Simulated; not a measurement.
Input

```yaml
crystal:
  lattice:
    - [14.0, 0.0, 0.0]
    - [0.0, 14.4, 0.0]
    - [0.0, 0.0, 14.8]
  atoms:
    - { symbol: As, position: [0.5, 0.5, 0.5], spin: 1.0 }
  symmetry: { detect: false, time_reversal: true }
hamiltonian:
  xc: rpbe
  pseudopotentials:
    kind: paw
    paw:
      As: "pseudopotentials/As.paw"
basis:
  ecutwfc: 420
  fft_grid_basis: typed
kpoints:
  mp_grid: { grid: [1, 1, 1], shift: [0, 0, 0] }
magnetization:
  spin_polarized: true
scf:
  occupations: { method: fermi_dirac, width: 0.01 }
```

and its output:

```
Engine: dft, aarch64-unknown-linux-gnu
Pseudopotentials: kind: paw
Pseudopotential: As, paw, valence charge 15, recommended cutoff 420 eV (normal) 
Functional definition: RPBE
  parameter kappa = 0.804
  parameter beta = 0.06672455060314922
  exchange = rpbe_x(kappa = kappa, mu = beta*pi^2/3)
  correlation = pbe_c(beta = beta)
Crystal: 1 atoms, lattice volume = 2983.680 Å³
Basis set: ecut = 420 eV, 58327 PW (Γ)
Bands: 12, of which v1, the nominal top of the filled ones, is band 8 counted from 1 (7 counted from 0)
Symmetry: 1 space group operations
k-points: 1
Non-local potential: As, projectors of the file, l = 0: 2, l = 1: 2, l = 2: 3, l = 3: 1
PAW form: soft (Blöchl's): semilocal exchange-correlation on the pseudo side does not see the compensation charge
PAW frozen core: As, regenerated for the run's functional, and the local potential with it (the file was generated under x = pbe(κ = 0.804, μ = 0.2195149727645171), c = pbe(β = 0.06672455060314922))
PAW one-centre angular grid: As, 590 points (default); XC on 64 Gauss nodes
Initial density: superposition of atomic densities (neutral atoms: chi_scale 0, normalization atom)
Starting moments: Σ|m| = 1 μB on 1 of 1 site
Initial wavefunctions: pseudopotential atomic-orbital guess
Functional: x = rpbe, c = pbe(β = 0.06672455060314922)
iter 1 solved again at ethr=1.89e-6 eV; its pass at ethr=3.10e-3 eV (dr2=2.84e-4 eV) is discarded
SCF iter   1: F=—  HF=-4857.964461 eV  |F-HF|=—  |Δ(HF+E_count)|=         —  Δρ=7.80e-3 (↑7.80e-3 ↓7.79e-3)  dr2=2.72e-4  dr2_m=1.66e0  M=3.000 μB ∫|m|=3.014 μB  β_m=1.00  ethr=1.89e-6  ⟨swp⟩=4.5  Hψ=215  notcnv=0
spin=Collinear: Resta preconditioning applied to the charge; magnetization (m = ρ↑ − ρ↓) channel mixes plain (no charge-response kernel on spin).
SCF iter   2: F=—  HF=-4859.043531 eV  |F-HF|=—  |Δ(HF+E_count)|=    1.08e0  Δρ=4.18e-4 (↑4.18e-4 ↓2.61e-4)  dr2=8.51e-3  dr2_m=2.66e-3  M=3.000 μB ∫|m|=3.022 μB  β_m=1.00  ethr=1.81e-6  ⟨swp⟩=9.5  Hψ=129  notcnv=0
SCF iter   3: F=—  HF=-4859.255437 eV  |F-HF|=—  |Δ(HF+E_count)|=   2.12e-1  Δρ=2.55e-4 (↑2.55e-4 ↓8.83e-5)  dr2=9.86e-3  dr2_m=2.24e-4  M=3.000 μB ∫|m|=3.022 μB  β_m=1.00  ethr=1.81e-6  ⟨swp⟩=5.5  Hψ=77  notcnv=0
SCF iter   4: F=—  HF=-4859.361466 eV  |F-HF|=—  |Δ(HF+E_count)|=   1.06e-1  Δρ=2.09e-4 (↑2.09e-4 ↓9.11e-5)  dr2=7.55e-3  dr2_m=1.21e-4  M=3.000 μB ∫|m|=3.023 μB  β_m=1.00  ethr=1.81e-6  ⟨swp⟩=3.0  Hψ=56  notcnv=0  defer=2
SCF iter   5: F=—  HF=-4859.411351 eV  |F-HF|=—  |Δ(HF+E_count)|=   4.99e-2  Δρ=9.23e-5 (↑9.23e-5 ↓7.35e-5)  dr2=1.81e-3  dr2_m=1.11e-5  M=3.000 μB ∫|m|=3.023 μB  β_m=1.00  ethr=1.81e-6  ⟨swp⟩=5.5  Hψ=54  notcnv=0  defer=2
SCF iter   6: F=—  HF=-4859.436727 eV  |F-HF|=—  |Δ(HF+E_count)|=   2.54e-2  Δρ=1.17e-4 (↑1.17e-4 ↓5.23e-5)  dr2=2.19e-3  dr2_m=3.82e-5  M=3.000 μB ∫|m|=3.023 μB  β_m=1.00  ethr=1.81e-6  ⟨swp⟩=3.0  Hψ=41  notcnv=0  defer=2
SCF iter   7: F=—  HF=-4859.448774 eV  |F-HF|=—  |Δ(HF+E_count)|=   1.20e-2  Δρ=2.20e-5 (↑2.20e-5 ↓1.11e-5)  dr2=1.61e-5  dr2_m=6.30e-6  M=3.000 μB ∫|m|=3.023 μB  β_m=1.00  ethr=1.81e-6  ⟨swp⟩=4.5  Hψ=58  notcnv=0  defer=2
SCF iter   8: F=—  HF=-4859.455070 eV  |F-HF|=—  |Δ(HF+E_count)|=   6.30e-3  Δρ=3.40e-5 (↑3.40e-5 ↓1.98e-5)  dr2=2.78e-4  dr2_m=2.11e-6  M=3.000 μB ∫|m|=3.023 μB  β_m=1.00  ethr=1.07e-7  ⟨swp⟩=3.0  Hψ=54  notcnv=0  defer=2
SCF iter   9: F=—  HF=-4859.458061 eV  |F-HF|=—  |Δ(HF+E_count)|=   2.99e-3  Δρ=2.03e-5 (↑1.67e-5 ↓2.03e-5)  dr2=1.19e-4  dr2_m=1.18e-6  M=3.000 μB ∫|m|=3.023 μB  β_m=1.00  ethr=1.07e-7  ⟨swp⟩=3.0  Hψ=45  notcnv=0  defer=2
SCF iter  10: F=—  HF=-4859.459548 eV  |F-HF|=—  |Δ(HF+E_count)|=   1.49e-3  Δρ=9.73e-6 (↑9.73e-6 ↓6.23e-6)  dr2=7.74e-7  dr2_m=1.73e-6  M=3.000 μB ∫|m|=3.023 μB  β_m=1.00  ethr=1.07e-7  ⟨swp⟩=2.5  Hψ=41  notcnv=0  defer=2
SCF iter  11: F=—  HF=-4859.460320 eV  |F-HF|=—  |Δ(HF+E_count)|=   7.73e-4  Δρ=3.30e-6 (↑3.30e-6 ↓4.67e-7)  dr2=2.06e-7  dr2_m=8.77e-8  M=3.000 μB ∫|m|=3.023 μB  β_m=0.30  ethr=5.16e-9  ⟨swp⟩=3.0  Hψ=39  notcnv=0  defer=2
Mixer restart at iter 11: flushing history
spin-set hold released at iteration 11 (site moments contracting): the magnetisation degrees of freedom join the quasi-Newton model from the next iteration; the mixer history was flushed
SCF iter  12: F=—  HF=-4859.460710 eV  |F-HF|=—  |Δ(HF+E_count)|=   3.90e-4  Δρ=3.29e-6 (↑3.29e-6 ↓8.60e-7)  dr2=1.26e-7  dr2_m=1.14e-7  M=3.000 μB ∫|m|=3.023 μB  β_m=0.65  ethr=1.37e-9  ⟨swp⟩=3.0  Hψ=39  notcnv=0  defer=2
SCF iter  13: F=—  HF=-4859.461105 eV  |F-HF|=—  |Δ(HF+E_count)|=   3.94e-4  Δρ=1.30e-6 (↑1.30e-6 ↓8.09e-7)  dr2=2.75e-9  dr2_m=3.02e-8  M=3.000 μB ∫|m|=3.023 μB  β_m=0.82  ethr=6.67e-10  ⟨swp⟩=4.0  Hψ=59  notcnv=0
SCF iter  14: F=-4859.461105 eV  HF=-4859.461105 eV  |F-HF|=6.92e-9  |Δ(HF+E_count)|=   1.08e-7  Δρ=3.30e-7 (↑3.30e-7 ↓2.02e-7)  dr2=3.82e-10  dr2_m=1.93e-9  M=3.000 μB ∫|m|=3.023 μB  ethr=1.84e-11  ⟨swp⟩=3.0  Hψ=57  notcnv=0
SCF 1 converged in 14 iterations: F = -4859.461105 eV  dr2 = 3.82e-10
iteration 14: the least curvature of the free energy that was read at this close is 0.749 (0.984 in the run's own bands): not negative
SCF converged after 14 iterations
Magnetization: 3.0000 μB (9.0000 up, 6.0000 down)
Absolute magnetization: 3.0040 μB (∫|ρ↑−ρ↓|, with the PAW one-centre terms)
Spin contamination: 0.0008 ħ² per cell (⟨S²⟩ above its minimum at these occupations)
Per-site moments (μB) at R_I (Å): [(2.999987051085703, 5.775)]
Free energy (F): -4859.461105 eV
Harris-Foulkes:  -4859.461105 eV  (|F-HF|=6.92e-9)
Internal energy: -4859.461105 eV  (E = F + TS)
E sigma→0 (E₀):  -4859.461105 eV
Fermi energy:    -4.595986 eV
--- Per-component energies (eV) ---
  E_band       = -445.570412
  E_kinetic    = 100.722384
  E_local      = -4069.074851  (includes V_loc(G=0)·N_el)
  E_nonlocal   = -673.013224
  E_hartree    = 2018.001669
  E_xc         = -77.699827
  E_vxc        = -76.433721  (∫ρ·V_xc dr)
  E_paw        = -1839.143303  (= ΣΔE_a)
  E_vpaw       = 236.226555  (= ΣTr[D̂ρ^β])
  E_aug_tail   = 0.000007  (compensation charges beyond the density's cutoff)
  E_ewald      = -319.019804
  E_core_change = -0.234155  (= ΣΔE_core)
  E_smearing   = -0.000000  (= −TS)
  E_closure    = -0.000000  (closes the sum)
  Σ components = -4859.461105   (vs F -4859.461105, Δ=0.00e0)
--- Band table (eV) ---
  k-point 0 ↑: bands = ["-40.1737", "-40.1737", "-40.1737", "-40.1737", "-40.1737", "-15.0605", "-5.7949", "-5.7949", "-5.7949", "-0.6119", "0.3483", "0.3796"]
  k-point 0 ↓: bands = ["-39.9313", "-39.9313", "-39.9313", "-39.9313", "-39.9313", "-12.6004", "-3.3972", "-3.3970", "-3.3970", "0.0156", "0.6634", "0.7752"]
```

The run behind this needed 41 s on 2 threads (processor not recorded). The program was a development build.
